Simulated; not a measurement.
A plane-wave DFT run (scalar-relativistic PAW potentials unless the input names others): input and command.

```yaml
crystal:
  lattice:
    - [5.3452214554, 0.0, 0.0]
    - [-2.6726107277, 4.6290975692, 0.0]
    - [0.0, 0.0, 4.0626570256]
  atoms:
    - { symbol: Ge, position: [0.5, 0.0, 0.0] }
    - { symbol: Ge, position: [0.5, 0.5, 0.0] }
    - { symbol: Ge, position: [0.0, 0.5, 0.0] }
    - { symbol: Rh, position: [0.0, 0.0, 0.0] }
    - { symbol: Rh, position: [0.3333333333, 0.6666666667, 0.5] }
    - { symbol: Rh, position: [0.6666666667, 0.3333333333, 0.5] }
basis:
  ecutwfc: 420
  precision: f64
  ecutrho_ratio: 6
kpoints:
  mp_grid: { grid: [12, 12, 10] }
hamiltonian:
  xc: pbe
scf:
  occupations: { method: gaussian, width: 0.1 }
  eigensolver: { kind: davidson }
output:
  forces: true
  eigenvalues: true
  stress: true
```

```bash
dft run input.yaml --threads 1 --pin off --max-ram 2560MiB --backend cpu --events-out ev --progress --plain --runs-dir out
```

Abridged log:
```
Basis set: ecut = 420 eV, 1975 PW (Γ), exchange–correlation on 90×90×72 points (8 copies of the dense FFT grid, shifted against one another)
Bands: 56, of which v1, the nominal top of the filled ones, is band 47 counted from 1 (46 counted from 0)
Symmetry: 24 space group operations
k-points: 114 of 1440
SCF iter   1: F=—  HF=-32092.994464 eV  |F-HF|=—  |Δ(HF+E_count)|=         —  Δρ=5.67e-3  dr2=1.47e-2  ethr=1.77e-3  ⟨swp⟩=6.7  Hψ=25152  notcnv=0
SCF iter   2: F=—  HF=-32092.996242 eV  |F-HF|=—  |Δ(HF+E_count)|=   1.78e-3  Δρ=3.76e-3  dr2=1.14e-2  ethr=1.58e-5  ⟨swp⟩=3.1  Hψ=16231  notcnv=0  defer=1
SCF iter   3: F=—  HF=-32092.993975 eV  |F-HF|=—  |Δ(HF+E_count)|=   2.27e-3  Δρ=5.98e-4  dr2=2.61e-4  ethr=2.47e-7  ⟨swp⟩=3.4  Hψ=27451  notcnv=0
SCF iter   4: F=—  HF=-32092.993959 eV  |F-HF|=—  |Δ(HF+E_count)|=   1.60e-5  Δρ=1.14e-4  dr2=7.05e-6  ethr=2.47e-7  ⟨swp⟩=3.0  Hψ=13138  notcnv=0
SCF iter   5: F=—  HF=-32092.993957 eV  |F-HF|=—  |Δ(HF+E_count)|=   1.80e-6  Δρ=3.19e-5  dr2=1.09e-6  ethr=7.58e-9  ⟨swp⟩=3.1  Hψ=15971  notcnv=0
SCF iter   6: F=—  HF=-32092.993958 eV  |F-HF|=—  |Δ(HF+E_count)|=   4.68e-7  Δρ=1.78e-5  dr2=3.52e-7  ethr=1.18e-9  ⟨swp⟩=3.0  Hψ=12678  notcnv=0
SCF iter   7: F=-32092.993958 eV  HF=-32092.993958 eV  |F-HF|=1.22e-9  |Δ(HF+E_count)|=   2.74e-8  Δρ=2.55e-6  dr2=3.73e-9  ethr=3.79e-10  ⟨swp⟩=3.0  Hψ=12623  notcnv=0
SCF 1 converged in 7 iterations: F = -32092.993958 eV  dr2 = 3.73e-9
  Residual-converged pass: ⟨swp⟩=3.0  Hψ=15395  notcnv=0  max |occ|·‖R‖ = 6.3e-6 eV (tolerance 6.7e-6 eV) dr2=3.33e-9  dr2_onsite=2.98e-10  max |Δocc| = 7.8e-9
SCF converged after 7 iterations
Free energy (F): -32092.993958 eV
Harris-Foulkes:  -32092.993958 eV  (|F-HF|=1.22e-9)
Internal energy: -32092.978476 eV  (E = F + TS)
E sigma→0 (E₀):  -32092.986217 eV
Entropy (-TS):   -0.015482 eV (-2.580 meV/atom)
Fermi energy:    15.183783 eV
--- Forces (eV/Å), atoms counted from 1 ---
  atom   1  Ge     0.00000000     0.00000000     0.00000000
  atom   2  Ge     0.00000000     0.00000000     0.00000000
  atom   3  Ge     0.00000000     0.00000000     0.00000000
  atom   4  Rh     0.00000000     0.00000000     0.00000000
  atom   5  Rh     0.00000000     0.00000000     0.00000000
  atom   6  Rh     0.00000000     0.00000000     0.00000000
--- Stress (GPa, compression-positive) ---
       -0.015185       0.000000       0.000000
        0.000000      -0.015185       0.000000
        0.000000       0.000000      -0.008987
  P = ⅓ Tr σ = -0.0131 GPa (-0.131 kbar)
```

Apart from outputs, empty bands and the relaxation, which only the reference makes, the input differs from a reference run on usual settings in scf.eigensolver.kind: not typed → "davidson"; basis.precision: not typed → "f64"; basis.ecutrho_ratio: not typed → 6. The reference, at the same geometry, ended its own course with pressure -0.01 GPa, largest force 0.000 eV/Å, no gap on the mesh. This run converged in 7 SCF iterations with an energy at zero smearing 0.02 meV/atom above the reference's, pressure -0.01 GPa, largest force 0.000 eV/Å, no gap on the mesh.

It took 53 s on 1 thread of Arm Neoverse V1 (shared host), peak memory 0.64 GiB.